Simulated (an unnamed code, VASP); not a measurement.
## NbC with different potentials

System: NbC (rock salt type, first atom moved by 0.06 Å along [111]), 2 atoms in the cell.

```
Nb C
1.0
     0.00000    2.24500    2.24500
     2.24500    0.00000    2.24500
     2.24500    2.24500    0.00000
Nb C
1 1
Cartesian
  0.0346 0.0346 0.0346
  2.2450 2.2450 2.2450
```

All runs use HSE06; k-mesh 4×4×4 Γ-centred; Fermi–Dirac smearing of 0.1 eV; no spin polarisation. Exact exchange at q = 0 is regularized (HFRCUT = 0 in VASP). VASP pressures are printed at a fixed basis; the unnamed code's pressures include its basis correction. The all-electron reference is a plane-wave run on PAW datasets generated for this crystal and functional, not LAPW.

```tsv
run	pressure (GPa)	Fx on Nb1 (eV/Å)
VASP, Nb_sv/C, 520 eV	-6.76	-0.188
Unnamed-code PAW hard set, 700 eV	-6.20	-0.192
The unnamed code hand-made PAW, 820 eV	-6.13	-0.192
Unnamed-code PAW soft set 1, 420 eV	-6.08	-0.193
The unnamed code with JTH PAW, 1170 eV	-6.30	-0.193
```

What does the all-electron calculation give for these quantities?

Unnamed-code all-electron PAW datasets made for this crystal, 360 eV: pressure -6.14 GPa, Fx on Nb1 -0.192 eV/Å. All forces:

| atom | Fx (eV/Å) | Fy (eV/Å) | Fz (eV/Å) |
| --- | --- | --- | --- |
| Nb1 | -0.192 | -0.192 | -0.192 |
| C2 | 0.192 | 0.192 | 0.192 |

The k-mesh is coarse, so these values belong to this mesh and can lie far from the converged ones. Potentials made with PBE were used with another functional (at least in: VASP, Nb_sv/C, 520 eV; unnamed-code PAW hard set, 700 eV; the unnamed code with JTH PAW, 1170 eV).
